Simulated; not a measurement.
**Calculated Ta-181 nuclear quadrupole resonance for TaNO under strain**

Cell: a COD entry, relaxed with PBE at fixed cell and then changed (z stretched by 1 %, ions relaxed).

```
Ta N O
1.0
     6.49310   -1.94545    0.00000
     6.49310    1.94545    0.00000
    -2.01263    0.00000    6.48136
Ta N O
4 4 4
Cartesian
  7.4091 0.0000 1.3601
  3.5645 0.0000 5.1212
  3.6451 0.0000 1.2658
  7.3285 0.0000 5.2156
  9.5613 0.0000 0.9545
  1.4123 0.0000 5.5269
  5.5129 0.0000 0.8765
  5.4607 0.0000 5.6048
  1.3110 0.0000 1.3782
  9.6626 0.0000 5.1032
  3.6853 0.0000 3.1923
  7.2883 0.0000 3.2891
```

Sites (sets of like atoms) are named by element and the number of their first atom in this list.

The numbers come from a DFT calculation (PBE, plane waves and PAW, scalar-relativistic, 420 eV cutoff, Γ-centred 8×8×5 k-points, Fermi–Dirac smearing 0.02 eV).

Ta-181: I = 7/2, Q = 3170 mb (year-2017 value). Static lattice, zero field.

Question: At which frequencies do the Ta-181 NQR lines lie?

Answer: For I = 7/2 and η = 0 the lines are |C_Q|/14 times 1, 2 and 3; η shifts the lowest up most. At large η the states mix, and weaker lines appear at sums of the main ones; lines under 5 % of the strongest are left out.

```json
{"site": "Ta1", "atoms": "1, 2", "V_zz (10²¹ V/m²)": "7.18", "C_Q (MHz)": "550", "η": "0.77", "line frequencies (MHz)": "71.6, 86.8, 110.5, 158.3"}
{"site": "Ta3", "atoms": "3, 4", "V_zz (10²¹ V/m²)": "13.07", "C_Q (MHz)": "1002", "η": "0.07", "line frequencies (MHz)": "73.0, 142.7, 214.6"}
```

Without spin–orbit coupling the gradients at and beside Ta can be off by some per cent, at some sites by more. With these PAW files V_zz is typically within 2 to 3 % of all-electron values, but misses above 10 % occur on Ta.

Timing: the run behind this (12 atoms in its input) needed 42 s (wall time) on 4 threads of Intel Xeon 6975P-C (Granite Rapids), with a peak memory of 1.2 GiB. Launch command: `dft run input.yaml --threads 4 --pin off --max-ram 8192MiB --backend cpu --events-out ev --progress --plain --runs-dir out`. The host was shared, so the time is rough. The program was a development build.
